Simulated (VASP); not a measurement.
# Tl: density of states

Tl, Im-3m (no. 229), 1 atom in the cell. AM05; PAW potentials Tl_d (PBE set).

What the run is for: density of states.

## Input

INCAR.step1:
```
SYSTEM = Tl
  GGA = AM
  ISMEAR = 1
  SIGMA = 0.1
  LWAVE = .FALSE.
  LCHARG = .TRUE.
  NBANDS = 20
  PREC = Accurate
  LASPH = .TRUE.
  LREAL = .FALSE.
  ALGO = Normal
  EDIFF = 1E-6
  NELM = 120
  GGA_COMPAT = .FALSE.
  ENCUT = 480
```

INCAR.step2, as INCAR.step1 but for:
```
- ISMEAR = 1
- SIGMA = 0.1
- LCHARG = .TRUE.
+ ISMEAR = -5
+ LCHARG = .FALSE.
+ NEDOS = 4001
+ LORBIT = 11
+ EMIN = -11.0051
+ EMAX = 13.9949
+ ICHARG = 11
```

KPOINTS.step1:
```
k-points
0
Gamma
  11 11 11
```

KPOINTS.step2:
```
Automatic mesh
0
Gamma
  29 29 29
  0 0 0
```

POSCAR:
```
Tl
1.0
   -1.9559951735      1.9559951735      1.9559951735
    1.9559951735     -1.9559951735      1.9559951735
    1.9559951735      1.9559951735     -1.9559951735
Tl
1
Direct
    0.0000000000      0.0000000000      0.0000000000
```

Commands (each step's output is kept before the next begins):
```
cat potpaw_PBE.64/Tl_d/POTCAR > POTCAR
cp INCAR.step1 INCAR
cp KPOINTS.step1 KPOINTS
mpirun -np 1 vasp_std > vasp.out
cp INCAR.step2 INCAR
cp KPOINTS.step2 KPOINTS
mpirun -np 1 vasp_std > vasp.out
```

## Result

- States at the Fermi level (1/eV/atom): 0.454
- Gap on the mesh (eV): 0.000
- Fermi level (eV): 5.989

Limits: Spin-orbit coupling is off, though it shifts bands of the heavy elements by a tenth of an eV or more.

VASP 6.6.1 took 65 s on 1 core (Intel Xeon 6975P-C (Granite Rapids)), a shared host.
